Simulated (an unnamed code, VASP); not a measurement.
**Co: VASP beside the unnamed code**

The input INCAR:

```
SYSTEM = Co
PREC = Accurate
ENCUT = 520
EDIFF = 1E-7
ISMEAR = -1
SIGMA = 0.1
LREAL = .False.
LASPH = .True.
NELM = 80
ALGO = Normal
ISIF = 2
LWAVE = .False.
LCHARG = .False.
GGA = CA
NBANDS = 10
```

File KPOINTS:

```
Automatic mesh
0
Gamma
  16 16 16
  0 0 0
```

The input POSCAR:

```
Co
1.0
    2.2247716226      0.0000000000      0.0000000000
    0.0000000000      2.2247716226      0.0000000000
    0.0000000000      0.0000000000      2.2247716226
Co
1
Direct
    0.0000000000      0.0000000000      0.0000000000
```

Input for the unnamed code:

```yaml
crystal:
  lattice:
    - [2.2247716226, 0.0, 0.0]
    - [0.0, 2.2247716226, 0.0]
    - [0.0, 0.0, 2.2247716226]
  atoms:
    - { symbol: Co, position: [0.0, 0.0, 0.0] }
hamiltonian:
  xc: lda
  pseudopotentials:
    kind: paw
    paw:
      Co: "pseudopotentials/Co.paw"
basis:
  ecutwfc: 420
  fft_grid_basis: typed
kpoints:
  mp_grid: { grid: [16, 16, 16], shift: [0, 0, 0] }
magnetization:
  spin_polarized: false
scf:
  occupations: { method: fermi_dirac, width: 0.1 }
  lower_state_search: "off"
output:
  stress: true
  write_density: true
  write_potential: true
  elf: true
  volumetric_format: npy
```

Alike in both runs: task single point; functional LDA; k mesh 16 × 16 × 16; occupations fermi-dirac, width 0.1 eV; no spin polarisation.

|  | VASP | unnamed code |
| --- | --- | --- |
| version | VASP 6.6.1 | unnamed code |
| potentials or method | VASP PAW LDA potentials, release 64 (Co) | plane waves (420 eV) with PAW, scalar-relativistic |
| plane-wave cutoff (eV) | 520 | 420 |
| valence electrons in the cell | 9 | 17 |

|  | VASP | unnamed code | unnamed code less VASP |
| --- | --- | --- | --- |
| pressure (GPa) | -0.9 | 0.1 | +1.05 |

The two sets of potentials don't hold the same shells in valence. The unnamed code warned: «pseudo_functional_mismatch».

Caveats: the run has no spin polarisation. Spin polarisation is off, so any magnetic state and its effect on volume and gap are missing.

Run times:

|  | VASP | unnamed code |
| --- | --- | --- |
| wall time | not given | 1.2 s |
| run on | 1 core | 2 threads |
| processor | Intel Xeon Platinum 8559C (Emerald Rapids) | Arm Neoverse V1 |
| launch command | `mpirun -np 1 vasp_std > vasp.out` | not recorded |

Each time is that of a single run on a shared host, so it is rough. A time includes anything else that the run computed. The unnamed code was a development build.
